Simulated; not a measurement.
# Li on Mg(0001): change of the work function

Aim: the work function of Mg(0001) at several coverages of Li (fcc site), and the dipole that each adsorbate carries.

Calculated with an electronic-structure code; plane-wave DFT, PBE, built-in PAW.

## (1) Set-up

The cell holds 4 atoms: 4 Mg. Its edges and angles: a = 3.210 Å, b = 3.210 Å, c = 25.820 Å, α = 90.0°, β = 90.0°, γ = 60.0°. Vacuum lies along c.

## (2) The clean slab

The bare slab comes first, as the zero from which every change is counted. The two lowest layers are held at bulk places and the upper ones relax. The dipole correction removes the false field that a one-sided slab makes across the periodic vacuum, so each face gets a flat vacuum level of its own.

input.yaml reads:

```yaml
crystal:
  lattice:
    - [3.21, 0.0, 0.0]
    - [1.605, 2.7799415461, 0.0]
    - [0.0, 0.0, 25.81956]
  atoms:
    - { symbol: Mg, position: [0.6666666667, 0.6666666667, 0.3485729424] }
    - { symbol: Mg, position: [0.0, 0.0, 0.4495243141] }
    - { symbol: Mg, position: [0.6666666667, 0.6666666667, 0.5504756859] }
    - { symbol: Mg, position: [0.0, 0.0, 0.6514270576] }
kpoints:
  mp_grid: { grid: [12, 12, 1] }
hamiltonian:
  xc: pbe
scf:
  occupations: { method: fermi_dirac, width: 0.1 }
  convergence: { dr2_threshold: 1.0e-08 }
efield:
  axis: 3
  dipole_correction: true
  ramp_position: 0.97
  ramp_width: 0.06
relax:
  f_tol: 0.02
  max_steps: 60
  constraints: [{ sites: [0, 1] }]
output:
  write_potential: true
  write_density: true
  volumetric_format: npy
```

The run is started by

```sh
$ dft run input.yaml --threads 4 --pin off --max-ram 16384MiB --backend cpu --events-out ev --progress --plain --runs-dir out
```

Numbers of over 12 decimals in the logs are rounded to 6 here.

Log:

```text
Engine: dft, aarch64-unknown-linux-gnu
Pseudopotentials: kind: paw
Pseudopotential: Mg, paw, valence charge 10, recommended cutoff 420 eV (normal), Mg.paw
Functional definition: PBE
  parameter kappa = 0.804
  parameter beta = 0.066725
  exchange = pbe_x(kappa = kappa, mu = beta*pi^2/3)
  correlation = pbe_c(beta = beta)
Crystal: 4 atoms, lattice volume = 230.404 Å³
Basis set: ecut = 420 eV, 4575 PW (Γ), exchange–correlation on 48×48×360 points (8 copies of the dense FFT grid, shifted against one another)
Bands: 24, of which v1, the nominal top of the filled ones, is band 20 counted from 1 (19 counted from 0)
Symmetry: 6 space group operations
k-points: 19 of 144 (time reversal used)
Non-local potential: Mg, projectors of the file, l = 0: 3, l = 1: 2, l = 2: 1
PAW form: soft (Blöchl's): semilocal exchange-correlation on the pseudo side does not see the compensation charge
PAW one-centre angular grid: Mg, 110 points (default); XC on 64 Gauss nodes
Initial density: superposition of atomic densities (neutral atoms: chi_scale 0, normalization atom), corrected by the library's trained network
Initial wavefunctions: pseudopotential atomic-orbital guess
Functional: x = pbe(κ = 0.804, μ = 0.219515), c = pbe(β = 0.066725)
SCF iter   1: F=—  HF=-7694.613554 eV  |F-HF|=—  |Δ(HF+E_count)|=         —  Δρ=7.47e-4  dr2=5.39e-3  ethr=1.77e-3  p=0.000 e·Å  D=2.46e-14 V/Å  ΔV_dip=-0.00 eV  dr2_dipole=1.19e-8  V_vac-E_F(+/−)=3.79/3.79 eV  ⟨swp⟩=8.1  Hψ=2477  notcnv=0
efield: sawtooth ramp at fractional position 0.9700 (set: `efield.ramp_position`, or a place that a band, a saddle search or an elastic batch's reference lends), width 0.0600; the density the first Hamiltonian is built on has a dipole p = 0.000 e·Å; the dipole correction subtracts the counter field D = 2.46e-14 V/Å, which shifts the + side's vacuum level by -0.00 eV against the − side's; the planar-averaged density in the ramp window peaks in size at 1.5e-5 e/Å³
preconditioner: auto → LDOS  [metal: Δε(μ)=0.163 eV  Ē_g=4.548 eV  σ=0.100 eV  W_gap=0.39  n_scr=16 (ndim 8)  ℏωp=6.9 eV  f_vac=0.528  D(μ)=2.23/eV (n_scr^D=10)  β→1.0]
SCF iter   2: F=—  HF=-7694.613895 eV  |F-HF|=—  |Δ(HF+E_count)|=   3.41e-4  Δρ=2.82e-4  dr2=3.90e-4  ethr=1.35e-5  p=0.000 e·Å  D=1.21e-5 V/Å  ΔV_dip=-0.00 eV  dr2_dipole=1.36e-8  V_vac-E_F(+/−)=3.82/3.82 eV  ⟨swp⟩=2.1  Hψ=706  notcnv=0
SCF iter   3: F=—  HF=-7694.613927 eV  |F-HF|=—  |Δ(HF+E_count)|=   3.18e-5  Δρ=9.30e-5  dr2=4.23e-5  ethr=9.74e-7  p=-0.000 e·Å  D=-5.78e-8 V/Å  ΔV_dip=0.00 eV  dr2_dipole=1.56e-10  V_vac-E_F(+/−)=3.80/3.80 eV  ⟨swp⟩=2.3  Hψ=617  notcnv=0
SCF iter   4: F=—  HF=-7694.613950 eV  |F-HF|=—  |Δ(HF+E_count)|=   2.27e-5  Δρ=2.68e-5  dr2=4.91e-6  ethr=1.06e-7  p=-0.000 e·Å  D=-1.87e-7 V/Å  ΔV_dip=0.00 eV  dr2_dipole=4.57e-11  V_vac-E_F(+/−)=3.79/3.79 eV  ⟨swp⟩=2.0  Hψ=527  notcnv=0
SCF iter   5: F=—  HF=-7694.613928 eV  |F-HF|=—  |Δ(HF+E_count)|=   2.16e-5  Δρ=6.90e-6  dr2=4.91e-7  ethr=1.23e-8  p=-0.000 e·Å  D=-1.87e-7 V/Å  ΔV_dip=0.00 eV  dr2_dipole=4.51e-11  V_vac-E_F(+/−)=3.79/3.79 eV  ⟨swp⟩=2.1  Hψ=509  notcnv=0
SCF iter   6: F=—  HF=-7694.613928 eV  |F-HF|=—  |Δ(HF+E_count)|=   2.89e-7  Δρ=1.60e-6  dr2=2.03e-8  ethr=1.23e-9  p=-0.000 e·Å  D=-9.95e-8 V/Å  ΔV_dip=0.00 eV  dr2_dipole=1.03e-12  V_vac-E_F(+/−)=3.79/3.79 eV  ⟨swp⟩=2.0  Hψ=530  notcnv=0
SCF iter   7: F=-7694.613928 eV  HF=-7694.613928 eV  |F-HF|=7.70e-10  |Δ(HF+E_count)|=   7.81e-9  Δρ=3.80e-7  dr2=3.37e-10  ethr=2.50e-11  p=-0.000 e·Å  D=-9.49e-9 V/Å  ΔV_dip=0.00 eV  dr2_dipole=6.65e-13  V_vac-E_F(+/−)=3.79/3.79 eV  ⟨swp⟩=8.7  Hψ=2636  notcnv=0
SCF 1 converged in 7 iterations: F = -7694.613928 eV  dr2 = 3.37e-10
  greatest PAW one-centre occupation: 1.000 electrons in one spin orbital (limit 2), on the Mg atom at site 2 (counted from 0), in its partial waves of l = 0
relax step   1: F+E_penalty+E_count = -7694.61392834 eV  Δ(F+E_penalty+E_count) = +0.000e0 eV  max|allowed force component| = 4.415e-2 eV/Å  Δτ_max = 0.0000 Å  (7 SCF iters, accepted)
Initial density: handed on by an earlier stage of this run
Initial wavefunctions: those handed on with the density
iter 1 solved again at ethr=7.55e-6 eV; its pass at ethr=3.10e-3 eV (dr2=3.02e-3 eV) is discarded
SCF iter   1: F=—  HF=-7694.614720 eV  |F-HF|=—  |Δ(HF+E_count)|=         —  Δρ=2.19e-4  dr2=9.85e-4  ethr=7.55e-6  p=-0.000 e·Å  D=-2.58e-8 V/Å  ΔV_dip=0.00 eV  dr2_dipole=5.18e-5  V_vac-E_F(+/−)=3.79/3.79 eV  ⟨swp⟩=2.3  Hψ=1585  notcnv=0
efield: sawtooth ramp at fractional position 0.9700 (set: `efield.ramp_position`, or a place that a band, a saddle search or an elastic batch's reference lends), width 0.0600; the density the first Hamiltonian is built on has a dipole p = -0.000 e·Å; the dipole correction subtracts the counter field D = -2.58e-8 V/Å, which shifts the + side's vacuum level by +0.00 eV against the − side's; the planar-averaged density in the ramp window peaks in size at 3.7e-7 e/Å³
preconditioner: auto → LDOS  [metal: Δε(μ)=0.173 eV  Ē_g=4.535 eV  σ=0.100 eV  W_gap=0.41  n_scr=16 (ndim 8)  ℏωp=6.9 eV  f_vac=0.529  D(μ)=2.24/eV (n_scr^D=10)  β→1.0]
SCF iter   2: F=—  HF=-7694.614661 eV  |F-HF|=—  |Δ(HF+E_count)|=   5.90e-5  Δρ=7.35e-5  dr2=3.77e-5  ethr=2.46e-6  p=-0.000 e·Å  D=-6.75e-5 V/Å  ΔV_dip=0.00 eV  dr2_dipole=1.71e-6  V_vac-E_F(+/−)=3.79/3.79 eV  ⟨swp⟩=2.0  Hψ=503  notcnv=0
SCF iter   3: F=—  HF=-7694.614690 eV  |F-HF|=—  |Δ(HF+E_count)|=   2.95e-5  Δρ=2.08e-5  dr2=3.89e-6  ethr=9.43e-8  p=0.000 e·Å  D=9.60e-5 V/Å  ΔV_dip=-0.00 eV  dr2_dipole=1.73e-10  V_vac-E_F(+/−)=3.79/3.79 eV  ⟨swp⟩=2.0  Hψ=776  notcnv=0
SCF iter   4: F=—  HF=-7694.614664 eV  |F-HF|=—  |Δ(HF+E_count)|=   2.60e-5  Δρ=5.71e-6  dr2=4.02e-7  ethr=9.73e-9  p=0.000 e·Å  D=1.11e-4 V/Å  ΔV_dip=-0.00 eV  dr2_dipole=1.70e-8  V_vac-E_F(+/−)=3.79/3.79 eV  ⟨swp⟩=2.0  Hψ=522  notcnv=0
SCF iter   5: F=-7694.614664 eV  HF=-7694.614664 eV  |F-HF|=2.90e-9  |Δ(HF+E_count)|=   3.01e-8  Δρ=1.43e-6  dr2=7.83e-9  ethr=2.50e-11  p=0.000 e·Å  D=1.31e-4 V/Å  ΔV_dip=-0.00 eV  dr2_dipole=1.09e-9  V_vac-E_F(+/−)=3.79/3.79 eV  ⟨swp⟩=7.8  Hψ=2951  notcnv=0
SCF 2 converged in 5 iterations: F = -7694.614664 eV  dr2 = 7.83e-9
  greatest PAW one-centre occupation: 1.000 electrons in one spin orbital (limit 2), on the Mg atom at site 1 (counted from 0), in its partial waves of l = 0
relax step   2: F+E_penalty+E_count = -7694.61466413 eV  Δ(F+E_penalty+E_count) = -7.358e-4 eV  max|allowed force component| = 1.544e-2 eV/Å  Δτ_max = 0.0287 Å  (5 SCF iters, accepted)
NSCF: frozen V_eff on 19 k-points
the band table was solved once a step of the walk had ended and its energy, with any forces and stress, was formed, with the checks that follow a solve (2497 applications of the Hamiltonian). They found nothing against the state; the energy, forces and stress were not computed again (output.eigenvalues in the input reference)
WARN: The output density's exchange-correlation potential varies sharply where the density is thin. Do not read a vacuum level from v_tot or v_xc, or from such a field of the output density. On a cell that repeats whose density bears no net charge and no dipole along the vacuum's axis use v_es (v_loc + v_h of the components); under efield.dipole_correction with no amplitude use v_es + v_field, which holds any externa [...]
SCF converged after 5 iterations
Free energy (F): -7694.614664 eV
Harris-Foulkes:  -7694.614664 eV  (|F-HF|=2.90e-9)
Internal energy: -7694.543245 eV  (E = F + TS)
E sigma→0 (E₀):  -7694.578954 eV
Entropy (-TS):   -0.071420 eV (-17.855 meV/atom)
Fermi energy:    0.029478 eV
Dipole field:    D = 0.000172 V/Å  (p = 0.000219 e·Å, saw-weighted, corrected)
Work function:   Φ+ = 3.7873 eV   Φ− = 3.7918 eV
Levels:          The Fermi level and band energies are counted from a zero that moves with the ramp; work functions are not
--- Per-component energies (eV) ---
  E_band       = -1655.090313
  E_kinetic    = 297.500953
  E_local      = -32041.579238  (includes V_loc(G=0)·N_el)
  E_nonlocal   = 383.077103
  E_hartree    = 14982.417456
  E_xc         = -112.093321
  E_vxc        = -144.525410  (∫ρ·V_xc dr)
  E_paw        = -1170.697246  (= ΣΔE_a)
  E_vpaw       = -114.398191  (= ΣTr[D̂ρ^β])
  E_aug_tail   = -0.000015  (compensation charges beyond the density's cutoff)
  E_efield     = 0.000000  (sawtooth field / dipole correction)
  E_vefield    = -0.000058  (∫n·V_field dr)
  E_ewald      = 9966.831063
  E_smearing   = -0.071420  (= −TS)
  E_closure    = -0.000000  (closes the sum)
  Σ components = -7694.614664   (vs F -7694.614664, Δ=0.00e0)
--- Forces (eV/Å), atoms counted from 1 ---
  atom   1  Mg    -0.00000000     0.00000000    -0.04352536
  atom   2  Mg     0.00000000    -0.00000000     0.03942650
  atom   3  Mg    -0.00000000     0.00000000    -0.01135302
  atom   4  Mg     0.00000000    -0.00000000     0.01543563
  max |Σ_I F_I| component: 1.63e-5 eV/Å
--- Band table (eV; the first three rows and the last of 19) ---
  k-point 0: bands = [... 16 lower, -6.5118, -5.7358, -4.4563, -2.7079, -0.9499, 1.2324, 2.8336, 3.6962]
  k-point 1: bands = [... 16 lower, -6.3761, -5.6010, -4.3227, -2.5750, -0.8237, 1.3598, 2.9633, 3.8279]
  k-point 2: bands = [... 16 lower, -5.9704, -5.1979, -3.9232, -2.1781, -0.4451, 1.7374, 3.3475, 4.2198]
  k-point 18: bands = [... 16 lower, -0.2640, -0.2571, -0.2503, 0.4095, 0.4203, 0.4303, 1.5893, 2.1911]
--- Relaxed structure (2 steps of the walk, 2 accepted, 0 SCFs on fresh bases) ---
  F+E_penalty+E_count = -7694.61466413 eV   max|allowed force component| = 1.544e-2 eV/Å
  atoms:
    - { symbol: Mg, position: [0.666667, 0.666667, 0.348573] }
    - { symbol: Mg, position: [0.0, 0.0, 0.449524] }
    - { symbol: Mg, position: [0.666667, 0.666667, 0.550673] }
    - { symbol: Mg, position: [0, 0, 0.652538] }
```

Run time: 3.8 s. Hardware: 4 threads of Arm Neoverse V1, shared host; peak memory 0.47 GiB.

Step by step:

```csv
step,energy less that of the first step (eV),largest force component (eV/Å)
1,0.0000,0.0442
2,-0.0007,0.0154
```

The run keeps the 6 symmetry operations that it works with, so distortions that break them were not tested.

The atoms that moved most (Å):

```csv
atom,dx,dy,dz,length
Mg4,0.000,0.000,0.029,0.029
Mg3,0.000,0.000,0.005,0.005
```

The relaxed structure:

```cif
data_structure
_symmetry_space_group_name_H-M 'P 1'
_symmetry_Int_Tables_number 1
_cell_length_a 3.2100
_cell_length_b 3.2100
_cell_length_c 25.8196
_cell_angle_alpha 90.000
_cell_angle_beta 90.000
_cell_angle_gamma 60.000
_cell_volume 230.40
loop_
_atom_site_label
_atom_site_type_symbol
_atom_site_fract_x
_atom_site_fract_y
_atom_site_fract_z
_atom_site_occupancy
Mg1 Mg 0.66667 0.66667 0.34857 1
Mg2 Mg 0.00000 0.00000 0.44952 1
Mg3 Mg 0.66667 0.66667 0.55067 1
Mg4 Mg 0.00000 0.00000 0.65254 1
```

Numbers from this step:

```yaml
energy_at_zero_smearing: -7694.5790 eV
work_function_upper_face: 3.787 eV
dipole_along_the_normal: 2.19e-4 e·Å
```

Running mean over 2.60652 Å of the planar mean; the ramp of the sawtooth is left out. The electron's electrostatic potential energy less the Fermi level by z:

```csv
z (Å),electron's electrostatic potential energy less the Fermi level (eV)
3.5,3.79
4.0,3.79
4.5,3.79
5.0,3.78
5.5,3.74
6.0,3.64
6.5,3.35
7.0,2.60
7.5,0.686
8.0,-2.09
8.5,-3.58
9.0,-4.02
9.5,-4.07
10.0,-4.04
10.5,-4.02
11.0,-4.01
11.5,-4.00
12.0,-3.99
12.5,-3.98
13.0,-3.98
13.5,-3.99
14.0,-4.00
14.5,-3.99
15.0,-3.95
15.5,-3.89
16.0,-3.97
16.5,-4.06
17.0,-3.95
17.5,-3.30
18.0,-1.31
18.5,1.45
19.0,2.90
19.5,3.47
20.0,3.68
20.5,3.75
21.0,3.78
21.5,3.78
22.0,3.79
22.5,3.79
```

The relaxation took 2 steps and lowered the energy by 7.4e-4 eV; the largest force on the free atoms ends at 0.015 eV/Å.

The work function of the upper face is 3.79 eV.

(Part 1 of 4 ends here.)

[Logs are printed without paths, hosts, clocks, repeated set-up lines and the standing remarks that a program may print on its own settings, such as how far it seeks lower states.]

[Hosts, paths, dates, database ids (printed as entryN), source tags and the programs' standing remarks are cut or masked in the printed files.]

[Maps of the electrostatic potential energy from the program leave out the sawtooth potential of an applied field or a dipole correction, so their vacuum need not be flat; planar profiles and work functions include it.]
